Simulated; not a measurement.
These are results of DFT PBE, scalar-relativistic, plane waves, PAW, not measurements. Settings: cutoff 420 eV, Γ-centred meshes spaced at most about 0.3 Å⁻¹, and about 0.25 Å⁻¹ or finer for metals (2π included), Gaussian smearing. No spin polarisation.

All energies are static (0 K, no zero-point motion).

Two relaxed structures of Al₂Ga₃Sb₃:

A.

```yaml
crystal:
  lattice:
    - [4.29839, 0.00000, 0.00000]
    - [0.00000, 4.29839, 0.00000]
    - [0.00000, 0.00000, 12.63332]
  atoms:
    - { symbol: Al, position: [0.50000, 0.00000, 0.87376] }
    - { symbol: Al, position: [0.00000, 0.50000, 0.12624] }
    - { symbol: Ga, position: [0.00000, 0.50000, 0.61994] }
    - { symbol: Ga, position: [0.00000, 0.00000, 0.50000] }
    - { symbol: Ga, position: [0.50000, 0.00000, 0.38006] }
    - { symbol: Sb, position: [0.50000, 0.50000, 0.25296] }
    - { symbol: Sb, position: [0.50000, 0.50000, 0.74704] }
    - { symbol: Sb, position: [0.00000, 0.00000, 0.00000] }
```

B.

```yaml
crystal:
  lattice:
    - [4.39964, 0.00000, 0.00000]
    - [-2.19982, 3.81020, 0.00000]
    - [0.00000, 0.00000, 13.34625]
  atoms:
    - { symbol: Al, position: [0.00000, 0.00000, 0.18198] }
    - { symbol: Al, position: [0.33333, 0.66667, 0.45151] }
    - { symbol: Ga, position: [0.66667, 0.33333, 0.72737] }
    - { symbol: Ga, position: [0.00000, 0.00000, 0.75352] }
    - { symbol: Ga, position: [0.33333, 0.66667, 0.89477] }
    - { symbol: Sb, position: [0.33333, 0.66667, 0.24795] }
    - { symbol: Sb, position: [0.66667, 0.33333, 0.51996] }
    - { symbol: Sb, position: [0.00000, 0.00000, 0.97794] }
```

Task: Which form is favoured at zero pressure, and by what margin per atom?

Result: A is lower, by 17 meV/atom. A has space group P-4m2 (No. 115), 29.2 Å³/atom and no gap on its mesh; B has space group P3m1 (No. 156), 28.0 Å³/atom and no gap. Counting Sb atoms around Al and Ga (those within 1.25 times the shortest such distance or 1.15 times the sum of covalent radii, 1.27 where that leaves under three; the shortest distance is added where it exceeds 1.18 times the sum of covalent radii; a slash parts the counts of unlike sites), A has Al 4, Ga 2/8 from 4.4 Å and B has Al 4, Ga 1/3. The lower one is the more open, so pressure narrows the difference. In A, Al has 4 Sb at 2.68 Å; Ga on a site of symmetry 2mm is surrounded by 2 Ga at 2.63 Å and 2 Sb at 2.68 Å; Sb on a site of symmetry 2mm has 2 Al at 2.68 Å and 2 Ga at 2.68 Å; 2 more sites not described. In B, Al on its first site is surrounded by 4 Sb at 2.69–2.72 Å; Ga on its first site is surrounded by 3 Ga at 2.56 Å, 1 Sb at 2.77 Å and 3 Ga at 3.38 Å; around Sb on its first site lie 4 Al at 2.69–2.72 Å; 5 more sites not described. Both come from invented guesses.

For metals, differences of a few meV/atom aren't resolved. Spin–orbit coupling, which can matter for Sb, is left out. Cells relaxed within their symmetry can be saddle points.
